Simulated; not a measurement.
All numbers below come from DFT PBE, scalar-relativistic, plane waves, PAW, and for the lanthanide a 4f-in-core norm-conserving potential. Settings: cutoff 660 eV, Γ-centred meshes spaced at most about 0.3 Å⁻¹, and about 0.25 Å⁻¹ or finer for metals (2π included), Gaussian smearing. No spin polarisation in the final relaxations.

Temperature and zero-point effects are left out.

Compare these two cells of Nd2SiS, each relaxed at this level.

A.

```xyz
4
Lattice="5.2428 0.0000 0.0000 0.0000 5.2428 0.0000 0.0000 0.0000 3.4053" Properties=species:S:1:pos:R:3 pbc="T T T"
Nd    2.6214    0.0000    1.7026
Nd    0.0000    2.6214    1.7026
Si    2.6214    2.6214    0.0000
S     0.0000    0.0000    0.0000
```

B.

```xyz
4
Lattice="4.1700 0.0000 0.0000 0.0000 4.1700 0.0000 0.0000 0.0000 5.8942" Properties=species:S:1:pos:R:3 pbc="T T T"
Nd    0.0000    0.0000    2.9471
Nd    2.0850    2.0850    0.0000
Si    0.0000    0.0000    0.0000
S     2.0850    2.0850    2.9471
```

Problem. Which form is favoured at zero pressure, and by what margin per atom?

Solution. B is lower, by 0.37 eV/atom. A has space group P4/mmm (No. 123), 23.4 Å³/atom and no gap on its mesh; B has space group P4/mmm (No. 123), 25.6 Å³/atom and no gap. Counting S or Si atoms around Nd (for each partner element, those within 1.25 times its shortest distance or 1.15 times the sum of covalent radii, where it is the nearest in units of that sum or under 1.3), A has Nd 8 and B has Nd 6. The lower one is the more open, so pressure narrows the difference. In A, Nd has 4 S at 3.13 Å, 4 Si at 3.13 Å, 2 Nd at 3.41 Å and 4 Nd at 3.71 Å; around Si lie 8 Nd at 3.13 Å, 2 Si at 3.41 Å and 4 S at 3.71 Å; around S lie 8 Nd at 3.13 Å, 2 S at 3.41 Å and 4 Si at 3.71 Å. In B, Nd on its first site has 2 Si at 2.95 Å and 4 S at 2.95 Å; Si is surrounded by 6 Nd at 2.95 Å; S is surrounded by 6 Nd at 2.95 Å; 1 more site not described. Both come from invented guesses.

Cells relaxed within their symmetry can be saddle points.

The lanthanide is trivalent by construction, without f bands, f moments or other valences.

Time and hardware: of two of the runs behind this (PBE cell relaxation; inputs of 4 atoms), the shorter needed 2.2 min of wall time and the longer 2.4 min, on one thread of Arm Neoverse V2. Launch command: `dft run input.yaml --threads 1 --pin off --max-ram 2560MiB --backend cpu --events-out ev --progress --plain --runs-dir out`. The hosts were shared with other jobs. The program was a development build.
